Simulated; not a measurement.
**Relaxing magnesium (simple cubic)**

Method: DFT, RPBE, plane waves (420 eV) with PAW, scalar-relativistic. (PAW data from PBE, frozen cores regenerated.)

k-point mesh 11×11×11, Fermi-Dirac smearing 0.1 eV, no spin polarisation. Cell and atoms relax.

Starting structure:

```yaml
crystal:
  lattice:
    - [2.9277513048, 0.0, 0.0]
    - [0.0, 2.9277513048, 0.0]
    - [0.0, 0.0, 2.9277513048]
  atoms:
    - { symbol: Mg, position: [0.0, 0.0, 0.0] }
hamiltonian:
  xc: rpbe
  pseudopotentials:
    kind: paw
    paw:
      Mg: "pseudopotentials/Mg.paw"
basis:
  ecutwfc: 420
  fft_grid_basis: typed
kpoints:
  mp_grid: { grid: [11, 11, 11], shift: [0, 0, 0] }
magnetization:
  spin_polarized: false
scf:
  occupations: { method: fermi_dirac, width: 0.1 }
relax:
  max_steps: 60
  f_tol: 0.01
  cell: {}
```

Q: What cell does the relaxation end in?

A: Pm-3m with a = 3.054 Å; 28.49 Å³ per atom against 25.10 at the start (13.5 %).

Q: How much energy does the relaxation gain?

A: 33.8 meV per atom.

Time and hardware: the RPBE relaxation behind this took 2.1 s of wall time on 2 threads of Arm Neoverse V1. The host was shared, so the time is rough. The program was a development build.
